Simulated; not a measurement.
# CrSb3: from a trial structure to a relaxed crystal

The calculation used DFT PBE, scalar-relativistic, plane waves, PAW. Cutoff 420 eV, Γ-centred k mesh, Gaussian smearing, collinear spin, first started from parallel moments.

CrSb3 was placed on the BiF3 (D0_3) structure type (Fm-3m, No. 225), with Cr in place of Bi, Sb in place of F, at a guessed volume.

```
CELL_PARAMETERS angstrom
0.00000 3.79021 3.79021
3.79021 0.00000 3.79021
3.79021 3.79021 0.00000
ATOMIC_POSITIONS crystal
Cr 0.00000 0.00000 0.00000
Sb 0.50000 0.50000 0.50000
Sb 0.25000 0.25000 0.25000
Sb 0.75000 0.75000 0.75000
```

Cell and atoms relax at zero pressure; the relaxation can't lower the symmetry of the start. After a coarse first stage the cell is made exact in the group found at 0.06 Å.

Formation energies are uncorrected and refer to the elements' standard structures at the same level.

**Question.** Which crystal results?

**Answer.** It keeps Fm-3m (No. 225). The result has the BiF3 (D0_3) structure. Conventional cell: a = 7.346 Å. Cr is coordinated by 8 Sb at 3.18 Å and 6 Sb at 3.67 Å; Sb on Wyckoff site b (1 atom of the primitive cell) has 8 Sb at 3.18 Å and 6 Cr at 3.67 Å; around Sb on Wyckoff site c (2 atoms of the primitive cell) lie 4 Cr at 3.18 Å, 4 Sb at 3.18 Å and 6 Sb at 3.67 Å.

Space group Fm-3m (No. 225). a = 7.346 Å, b = 7.346 Å, c = 7.346 Å, α = 90.00°, β = 90.00°, γ = 90.00°
```tsv
atom	site	symmetry	x	y	z
Cr	4a	m-3m	0.0000	0.0000	0.0000
Sb	4b	m-3m	0.5000	0.0000	0.0000
Sb	8c	-43m	0.2500	0.7500	0.7500
```

**Question.** What are its volume, energy, gap and moment?

**Answer.** The volume per atom is 24.77 Å³ and the density is 6.99 g/cm³. The energy over the elements is 0.49 eV/atom. The gap on the 12×12×12 mesh is 0 eV (a metal) and the net moment per atom is 1.01 μB. The largest site moment is 3.94 μB.

The final run used a 12×12×12 mesh on its 4-atom cell and 0.10 eV smearing. The k mesh leaves about 4 meV/atom of noise in metals. Spin–orbit coupling is left out. Symmetry constrained the relaxation, so the result can be a saddle point.

Cost: 3 runs of about 1.9 core-minutes in all, on Arm Neoverse V1 (shared hosts).